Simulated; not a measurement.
# C4H9AlCl2O: the cost of one run

Program: an electronic-structure code, Gaussian basis. Level of theory: PBE0-D4, def2-SVP first, then def2-TZVP. These are calculated values, not measurements.

114 further runs of the same task are left out: 114 set aside as unsound or not needed.

## Step 1: Starting geometry

The guess: 17 atoms, charge 0, spin multiplicity 1.

Atoms are counted from 1 here; the program's logs count them from 0.

Bond lengths: Al1–C2 2.115 Å, Al1–Cl3 2.050 Å, Al1–Cl4 2.039 Å, Al1–O5 1.800 Å, Al1–C6 2.303 Å, C2–H9 1.091 Å, C2–H10 1.086 Å, C2–H11 1.106 Å, O5–C6 1.291 Å, C6–C7 1.500 Å, C6–C8 1.499 Å, C7–H12 1.088 Å, C7–H13 1.091 Å, C7–H14 1.086 Å, C8–H15 1.085 Å, C8–H16 1.087 Å, C8–H17 1.091 Å. Angles: C2–Al1–Cl3 109.8°, C2–Al1–Cl4 108.1°, C2–Al1–O5 94.3°, C2–Al1–C6 61.0°, Cl3–Al1–Cl4 121.6°, Cl3–Al1–O5 110.3°, Cl3–Al1–C6 113.5°, Cl4–Al1–O5 109.3°, Cl4–Al1–C6 123.3°, O5–Al1–C6 33.9°, Al1–C2–H9 111.6°, Al1–C2–H10 134.6°, Al1–C2–H11 86.6°, H9–C2–H10 107.8°, H9–C2–H11 105.5°, H10–C2–H11 103.9°, Al1–O5–C6 94.9°, Al1–C6–O5 51.1° and more.

Geometry (Å):

```xyz
17
C4H9AlCl2O
Al   -1.78350    0.47240   -0.55820
C    -0.70980   -1.32360   -0.25270
Cl   -1.94870    0.84930   -2.56670
Cl   -3.41620    0.45080    0.66350
O    -0.51030    1.51520    0.16980
C     0.38030    0.58240    0.22270
C     1.40970    0.56260   -0.86880
C     0.83500    0.15140    1.58460
H    -0.87260   -1.72220    0.74930
H     0.23160   -1.72100   -0.61970
H    -1.47110   -1.80920   -0.89190
H     0.91610    0.57920   -1.83830
H     1.99470    1.47930   -0.78010
H     2.08000   -0.28800   -0.79430
H     1.37750   -0.78830    1.56010
H    -0.01560    0.08280    2.25770
H     1.50300    0.92700    1.96310
```

Distances that are to change: Al1–O5 1.80 Å, C2–C6 2.25 Å, Al1–C2 2.11 Å.

## Step 2: Relaxing the guess with the reacting distances held

Contents of hold/in.yaml:

```yaml
crystal:
  periodic: [false, false, false]
  atoms:
    - {symbol: Al, position_ang: [-1.783500, 0.472400, -0.558200]}
    - {symbol: C, position_ang: [-0.709800, -1.323600, -0.252700]}
    - {symbol: Cl, position_ang: [-1.948700, 0.849300, -2.566700]}
    - {symbol: Cl, position_ang: [-3.416200, 0.450800, 0.663500]}
    - {symbol: O, position_ang: [-0.510300, 1.515200, 0.169800]}
    - {symbol: C, position_ang: [0.380300, 0.582400, 0.222700]}
    - {symbol: C, position_ang: [1.409700, 0.562600, -0.868800]}
    - {symbol: C, position_ang: [0.835000, 0.151400, 1.584600]}
    - {symbol: H, position_ang: [-0.872600, -1.722200, 0.749300]}
    - {symbol: H, position_ang: [0.231600, -1.721000, -0.619700]}
    - {symbol: H, position_ang: [-1.471100, -1.809200, -0.891900]}
    - {symbol: H, position_ang: [0.916100, 0.579200, -1.838300]}
    - {symbol: H, position_ang: [1.994700, 1.479300, -0.780100]}
    - {symbol: H, position_ang: [2.080000, -0.288000, -0.794300]}
    - {symbol: H, position_ang: [1.377500, -0.788300, 1.560100]}
    - {symbol: H, position_ang: [-0.015600, 0.082800, 2.257700]}
    - {symbol: H, position_ang: [1.503000, 0.927000, 1.963100]}
basis:
  gaussian: {orbitals: def2-SVP}
hamiltonian: {xc: pbe0, dispersion: d4}
relax: {f_tol: 0.04, max_steps: 150, escape_saddle: false, constraints: [{distance: [0, 4]}, {distance: [1, 5]}, {distance: [0, 1]}]}
```

Run with:

```bash
dft run in.yaml --threads 4 --pin off --events-out ev --progress --plain --max-ram 63488MiB --backend cuda --devices 0, --max-vram 37GiB
```

What time and memory should one allow on 1 × a share of an NVIDIA H100 with 4 threads of AMD EPYC 7R13, shared host?

About 8 s, with a peak of 0.99 GiB on the host.
